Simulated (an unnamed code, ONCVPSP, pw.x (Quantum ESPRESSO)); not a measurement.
## pw.x on bcc Th: one setting changed

Potential: optimised norm-conserving Vanderbilt (ONCV), ONCVPSP 4.0.1.1 (patched build), PBE; core [Xe] 4f14 5d10, reference 6s2 6p6 6d2 7s2; waves: 6s+7s: rc 2.90 bohr, ncon 4, nbas 9, qcut 3.5 1/bohr, 2 projectors; 6p: rc 2.70 bohr, ncon 4, nbas 8, qcut 5.3 1/bohr, 2 projectors, debl 0.7 Ha; 6d: rc 2.95 bohr, ncon 4, nbas 7, qcut 3.5 1/bohr, 2 projectors, debl 1.5 Ha; f scattering state at 0.15 Ha: rc 2.80 bohr, ncon 3, nbas 8, qcut 6.5 1/bohr, 2 projectors, debl 0.5 Ha; local part: polynomial inside 1.85 bohr (lpopt 5, dvloc0 2 Ha); core correction: polynomial model core, fcfact 0.55. In the p channel the program set the typed energies aside and used -0.857, 0.250 Ha. In the f channel the program set the typed energies aside and used -0.140, 0.360 Ha.

The reference run (k-mesh 12³, cutoffs 50/200 Ry, Fermi–Dirac 0.01 Ry, mixing_beta 0.4, conv_thr 1e-9, no spin) gives -0.63 GPa at 32.879 Å³/atom, where all-electron LAPW gives -0.33 GPa. This run, with its own iteration cap, changes smearing to gauss.

```
&control
  calculation='scf', prefix='x', pseudo_dir='./', outdir='./tmp', tstress=.true., disk_io='none'
/
&system
  ibrav=0, nat=1, ntyp=1, ecutwfc=50, ecutrho=200, nbnd=14,
  occupations='smearing', smearing='gauss', degauss=0.01
/
&electrons
  conv_thr=1e-09, mixing_beta=0.4, electron_maxstep=60
/
ATOMIC_SPECIES
Th 1.0 Th.UPF
CELL_PARAMETERS angstrom
  -2.01814734 2.01814734 2.01814734
  2.01814734 -2.01814734 2.01814734
  2.01814734 2.01814734 -2.01814734
ATOMIC_POSITIONS crystal
Th 0.0000 0.0000 0.0000
K_POINTS automatic
12 12 12 0 0 0
```

```bash
pw.x < Th.scf.in > Th.scf.out
```

Problem. How does the run end?

Solution. It converges in 7 iterations; the free energy moves by +43.8 meV/atom and the pressure by -0.34 GPa. Gaussian smearing of the same width is narrower in effect than Fermi–Dirac, so its quadratic term in F is smaller.

```
Message from routine setup:
     using ibrav=0 with symmetry is DISCOURAGED, use correct ibrav instead
     lattice parameter (alat)  =       6.6056  a.u.
     unit-cell volume          =     221.8785 (a.u.)^3
     number of electrons       =        12.00
     number of Kohn-Sham states=           14
     kinetic-energy cutoff     =      50.0000  Ry
     charge density cutoff     =     200.0000  Ry
     scf convergence threshold =      1.0E-09
     Exchange-correlation= PBE
     number of k points=    72  Gaussian smearing, width (Ry)=  0.0100
     iteration #  1     ecut=    50.00 Ry     beta= 0.40
     total energy              =     -99.33846748 Ry
     estimated scf accuracy    <       0.00199781 Ry
     iteration #  2     ecut=    50.00 Ry     beta= 0.40
     total energy              =     -99.33856867 Ry
     estimated scf accuracy    <       0.00040870 Ry
     iteration #  3     ecut=    50.00 Ry     beta= 0.40
     total energy              =     -99.33862661 Ry
     estimated scf accuracy    <       0.00005233 Ry
     iteration #  4     ecut=    50.00 Ry     beta= 0.40
     total energy              =     -99.33862992 Ry
     estimated scf accuracy    <       0.00000054 Ry
     iteration #  5     ecut=    50.00 Ry     beta= 0.40
     total energy              =     -99.33863017 Ry
     estimated scf accuracy    <       0.00000005 Ry
     iteration #  6     ecut=    50.00 Ry     beta= 0.40
     total energy              =     -99.33863017 Ry
     estimated scf accuracy    <          1.1E-09 Ry
     iteration #  7     ecut=    50.00 Ry     beta= 0.40
     the Fermi energy is    14.9551 ev
!    total energy              =     -99.33863017 Ry
     estimated scf accuracy    <          1.8E-10 Ry
     smearing contrib. (-TS)   =      -0.00107178 Ry
     The total energy is F=E-TS. E is the sum of the following terms:
     one-electron contribution =       1.16623211 Ry
     hartree contribution      =       6.43494560 Ry
     xc contribution           =     -38.23336725 Ry
     ewald contribution        =     -68.70536886 Ry
     convergence has been achieved in   7 iterations
          total   stress  (Ry/bohr**3)                   (kbar)     P=       -9.70
     Message from routine punch:
     Nothing written, as per user request (disk_io='none')
```

The run took about 33 s on one core of a shared host (Neoverse-N1, 64 threads, 124 GiB, load 61).

Quantum ESPRESSO was version 7.5.
